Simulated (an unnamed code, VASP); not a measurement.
# SiGe in VASP and in the unnamed code

```xyz
4
Lattice="3.9650 0.0000 0.0000 -1.9825 3.4338 0.0000 0.0000 0.0000 6.5445" Properties=species:S:1:pos:R:3 pbc="T T T"
Ge    0.0000    2.2892    0.0020
Ge    1.9825    1.1446    3.2743
Si    0.0000    2.2892    2.4522
Si    1.9825    1.1446    5.7244
```

Change from the starting cell: hydrostatic strain +1.5%.

Alike in both runs: task single point; functional r2SCAN; k mesh 12 × 12 × 4; no spin polarisation.

|  | VASP | unnamed code |
| --- | --- | --- |
| version | VASP 6.6.1 | unnamed code |
| potentials or method | VASP PAW PBE potentials, release 64 (Ge_d, Si) | plane waves, PAW |
| plane-wave cutoff (eV) | 520 | 500 |
| occupations | gaussian, width 0.01 eV | fixed |
| valence electrons in the cell | 36 | 36 |

VASP gave:

- gap on the k mesh at the Fermi level (eV): 0.63
- pressure (GPa): -3.5
- largest component of the traceless stress (GPa): 0.08

Q: Which values does the unnamed code return?

A: gap on the k mesh at the Fermi level (eV): 0.64; pressure (GPa): -3.4; largest component of the traceless stress (GPa): 0.09.

Caveats: the PAW data sets were made with another functional, which shifts forces and pressure a little (VASP). A k mesh can miss the band edges.
